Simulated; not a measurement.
**InGaN$_{2}$: computed properties**

The calculation used DFT PBE, scalar-relativistic, plane waves, PAW.

Plane waves to 420 eV, a k mesh through Γ of 10×10×8 on the computed 4-atom cell and Gaussian smearing (0.01 eV); no spin polarisation.

The structure is relaxed at this level of theory with its symmetry kept, and needn't be the ground state of this composition.

```yaml
crystal:
  lattice:
    - [3.37697, 0.00000, 0.00000]
    - [0.00000, 3.37697, 0.00000]
    - [0.00000, 0.00000, 4.83884]
  atoms:
    - { symbol: In, position: [0.50000, 0.50000, 0.50000] }
    - { symbol: Ga, position: [0.00000, 0.00000, 0.00000] }
    - { symbol: N, position: [0.00000, 0.50000, 0.22058] }
    - { symbol: N, position: [0.50000, 0.00000, 0.77942] }
```

| Property | Result |
| --- | --- |
| Space group | P-4m2 (No. 115) |
| Volume per atom | 13.80 Å³ |
| Formation energy from the elements' standard states (uncorrected) | -0.107 eV/atom |
| Kohn–Sham band gap | 0.19 eV |
| Orbital (Löwdin) character of the top 1 eV of the valence band | N 2p 87 % |
| Orbital (Löwdin) character of the lowest 1 eV of the conduction band | N 2p 32 %, N 2s 26 %, In 5s 18 %, Ga 4s 13 %, unprojected 5 % |
| Bader charge by site (e) | In (1 in the cell) 1.42, Ga (1 in the cell) 1.53, N (2 in the cell) -1.48 |

The cell was found from a structure generator's guess, not taken from experiment. Kohn–Sham gaps at this level usually fall short of measured ones. Löwdin shares on free-atom orbitals overweight diffuse shells in the empty bands.

Wall-clock times with 4 atoms in the input, where recorded: PBE single point, 2.8 min; PBE cell relaxation, 3.3 min. They ran on one thread of Intel Xeon at 2.5 GHz (Skylake/Cascade Lake). Launch command: `dft run input.yaml --threads 1 --pin off --max-ram 2560MiB --backend cpu --events-out ev --progress --plain --runs-dir out`. This isn't a like-for-like benchmark. The hosts were shared with other jobs. The program was a development build.
